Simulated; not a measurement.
A run on an ordered 8-atom cell of AlGa3Sb4 on the zincblende lattice (I-42m) left the output below. The start is a rough guess from atomic radii.

Structure:
```cif
data_structure
_symmetry_space_group_name_H-M 'P 1'
_symmetry_Int_Tables_number 1
_cell_length_a 7.3013
_cell_length_b 7.3013
_cell_length_c 7.3013
_cell_angle_alpha 131.810
_cell_angle_beta 131.810
_cell_angle_gamma 70.529
_cell_volume 211.87
loop_
_atom_site_label
_atom_site_type_symbol
_atom_site_fract_x
_atom_site_fract_y
_atom_site_fract_z
_atom_site_occupancy
Al1 Al 0.00000 0.00000 0.00000 1
Sb1 Sb 0.37500 0.37500 0.50000 1
Ga1 Ga 0.75000 0.25000 0.50000 1
Sb2 Sb 0.12500 0.62500 0.00000 1
Ga2 Ga 0.50000 0.50000 0.00000 1
Sb3 Sb 0.87500 0.87500 0.50000 1
Ga3 Ga 0.25000 0.75000 0.50000 1
Sb4 Sb 0.62500 0.12500 0.00000 1
```

Main lines of the log:
```
Functional definition: PBE
Crystal: 8 atoms, lattice volume = 211.867 Å³
Basis set: ecut = 420 eV, 4143 PW (Γ)
Bands: 62, of which v1, the nominal top of the filled ones, is band 51 counted from 1 (50 counted from 0)
Symmetry: 8 space group operations
Space group: I-42m (ITA 121)
k-points: 30 of 216 (time reversal used)
preconditioner: auto → Resta (q_TF=auto, 2.415 Å⁻¹)  ε∞=3.3  [insulator: Δε(μ)=0.608 eV  σ=0.020 eV  ℏωp=20.1 eV]
SCF 1 converged in 7 iterations: F = -37825.225718 eV  dr2 = 3.76e-8
relax step 1: F+E_penalty+E_count = -37825.22571801 eV  max|allowed force component| = 4.330e-2 eV/Å  Δτ_max = 0.0000 Å  P = +7.764 GPa  Ω = 211.867 Å³
SCF 2 converged in 7 iterations: F = -37825.817950 eV  dr2 = 1.01e-7
relax step 2: F+E_penalty+E_count = -37825.81795002 eV  max|allowed force component| = 3.301e-2 eV/Å  Δτ_max = 0.0090 Å  P = -0.744 GPa  Ω = 244.385 Å³
SCF 3 converged in 5 iterations: F = -37825.828639 eV  dr2 = 5.00e-7
relax step 3: F+E_penalty+E_count = -37825.82863935 eV  max|allowed force component| = 6.486e-3 eV/Å  Δτ_max = 0.0062 Å  P = -0.178 GPa  Ω = 241.172 Å³
SCF 4 converged in 5 iterations: F = -37825.829405 eV  dr2 = 5.34e-8
relax step 4: F+E_penalty+E_count = -37825.82940542 eV  max|allowed force component| = 5.565e-3 eV/Å  Δτ_max = 0.0012 Å  P = +0.011 GPa  Ω = 240.148 Å³
SCF 5 converged in 4 iterations: F = -37825.829400 eV  dr2 = 1.44e-9
relax step 5: F+E_penalty+E_count = -37825.82940009 eV  max|allowed force component| = 9.128e-5 eV/Å  Δτ_max = 0.0005 Å  P = -0.000 GPa  Ω = 240.211 Å³
SCF 6 converged in 8 iterations: F = -37825.835829 eV  dr2 = 4.63e-11
relax step 6: F+E_penalty+E_count = -37825.83582875 eV  max|allowed force component| = 1.167e-4 eV/Å  Δτ_max = 0.0000 Å  P = +0.004 GPa  Ω = 240.211 Å³  (SCF on a basis re-selected at this cell)
Free energy (F): -37825.835829 eV
Internal energy: -37825.835622 eV  (E = F + TS)
E sigma→0 (E₀):  -37825.835725 eV
Entropy (-TS):   -0.000207 eV (-0.026 meV/atom)
Fermi energy:    6.833204 eV
--- Per-component energies (eV) ---
  E_band       = -1044.429442
  E_kinetic    = 1194.770880
  E_local      = -14293.761495
  E_nonlocal   = 2735.325834
  E_hartree    = 6562.626158
  E_xc         = -797.511982
  E_vxc        = -583.615430
  E_paw        = -24739.046457
  E_vpaw       = -3222.400550
  E_ewald      = -8488.238194
  E_smearing   = -0.000207
--- Stress (GPa, compression-positive) ---
        0.004193       0.000000       0.000000
        0.000000       0.004193       0.000000
        0.000000       0.000000       0.003919
  P = ⅓ Tr σ = 0.0041 GPa (0.041 kbar)
--- Relaxed structure (5 steps of the walk, 5 accepted, 1 SCFs on fresh bases) ---
  F+E_penalty+E_count = -37825.83582875 eV   max|allowed force component| = 1.167e-4 eV/Å
  cell:  # Å, volume = 240.2106 Å³
    - [-3.108097, 3.108097, 6.216462]
    - [3.108097, -3.108097, 6.216462]
    - [3.108097, 3.108097, -6.216462]
  atoms:
    - { symbol: Al, position: [0.000000, 0.000000, 0.000000] }
    - { symbol: Sb, position: [0.375415, 0.375415, 0.500759] }
    - { symbol: Ga, position: [0.750000, 0.250000, 0.500000] }
    - { symbol: Sb, position: [0.125343, 0.624585, 0.000000] }
    - { symbol: Ga, position: [0.500000, 0.500000, 0.000000] }
    - { symbol: Sb, position: [0.874657, 0.874657, 0.499241] }
    - { symbol: Ga, position: [0.250000, 0.750000, 0.500000] }
    - { symbol: Sb, position: [0.624585, 0.125343, 0.000000] }
```

Problem. Which of these blocks stood in the input: relax, gw, phonons, dielectric, magnetization (spin_orbit)?

Solution. relax. The relax steps with a changing cell volume need the relax block with cell.

Problem. Which k mesh was typed?

Solution. 6×6×6, Γ-centred.

Problem. How were the bands filled?

Solution. With smearing of width σ = 0.02 eV (Fermi-Dirac in this run).

Run as `dft run input.yaml --threads 4 --pin off --max-ram 6451MiB --backend cpu --events-out ev --progress --plain --runs-dir out`. Wall time 25 s on 4 threads of Intel(R) Xeon(R) 6975P-C (Granite Rapids) (shared host); peak host memory 0.93 GiB.

Simulation only: spin-unpolarised, and no claim that this is the phase found in nature.
